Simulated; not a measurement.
A relaxation of cell and atoms of MgZn3Te4 as one 8-atom ordering (I4/mmm) on the rocksalt lattice with a PAW code, at the level PBE. The start is a rough guess from atomic radii.

```yaml
crystal:
  lattice:
    - [-2.7813045, 2.7813045, 5.562609]
    - [2.7813045, -2.7813045, 5.562609]
    - [2.7813045, 2.7813045, -5.562609]
  atoms:
    - { symbol: Mg, position: [0.0, 0.0, 0.0] }
    - { symbol: Te, position: [0.75, 0.75, 0.0] }
    - { symbol: Zn, position: [0.25, 0.75, 0.5] }
    - { symbol: Te, position: [0.0, 0.5, 0.5] }
    - { symbol: Zn, position: [0.5, 0.5, 0.0] }
    - { symbol: Te, position: [0.25, 0.25, 0.0] }
    - { symbol: Zn, position: [0.75, 0.25, 0.5] }
    - { symbol: Te, position: [0.5, 0.0, 0.5] }
kpoints:
  mp_grid: { grid: [6, 6, 6] }
hamiltonian:
  xc: pbe
scf:
  occupations: { method: fermi_dirac, width: 0.02 }
relax:
  f_tol: 0.005
  cell: {}
```

In the abridged output below, numbers in square brackets stand for lines, or ends of lines, that were taken out.
```
Pseudopotential: Mg, paw, valence charge 10, recommended cutoff 420 eV (normal)
Pseudopotential: Te, paw, valence charge 16, recommended cutoff 420 eV (normal)
Pseudopotential: Zn, paw, valence charge 12, recommended cutoff 420 eV (normal)
Functional definition: PBE
Crystal: 8 atoms, lattice volume = 172.122 Å³
Basis set: ecut = 420 eV, 3411 PW (Γ)
Bands: 66, of which v1, the nominal top of the filled ones, is band 55 counted from 1 (54 counted from 0)
Symmetry: 16 space group operations
Space group: I4/mmm (ITA 139)
k-points: 30 of 216
preconditioner: auto → Kerker (q_TF=auto, 2.532 Å⁻¹)  [metal: Δε(μ)=0.021 eV  σ=0.020 eV  ℏωp=22.3 eV]
relax step 1: F+E_penalty+E_count = -39802.46722084 eV  max|allowed force component| = 3.902e-1 eV/Å  Δτ_max = 0.0000 Å  P = +9.969 GPa  Ω = 172.122 Å³
--- Relaxed structure (4 steps of the walk, 4 accepted, 1 SCFs on fresh bases) ---
[1]
```

**Question.** Give the withheld lines. They hold the relaxed structure.

**Answer.**
```
[1]
  F+E_penalty+E_count = -39803.20011523 eV   max|allowed force component| = 2.316e-3 eV/Å
  cell:  # Å, volume = 198.2718 Å³
    - [-2.912618, 2.912618, 5.842974]
    - [2.912618, -2.912618, 5.842974]
    - [2.912618, 2.912618, -5.842974]
  atoms:
    - { symbol: Mg, position: [0.000000, 0.000000, 0.000000] }
    - { symbol: Te, position: [0.744179, 0.744179, 0.000000] }
    - { symbol: Zn, position: [0.250000, 0.750000, 0.500000] }
    - { symbol: Te, position: [0.000000, 0.500000, 0.500000] }
    - { symbol: Zn, position: [0.500000, 0.500000, 0.000000] }
    - { symbol: Te, position: [0.255821, 0.255821, 0.000000] }
    - { symbol: Zn, position: [0.750000, 0.250000, 0.500000] }
    - { symbol: Te, position: [0.500000, 0.000000, 0.500000] }
```
Only the leading digits can be foreseen; the rest is this run's record.

Command: `dft run input.yaml --threads 2 --pin off --max-ram 29491MiB --backend cpu --events-out ev --progress --plain --runs-dir out`. It took 35 s on 2 threads of AMD EPYC 7R13 Processor (Zen 3) (shared host), load about 0.7 per core; peak host memory 0.74 GiB.

The structure was generated, not taken from experiment, and needn't be the ground state; spin polarisation is off.
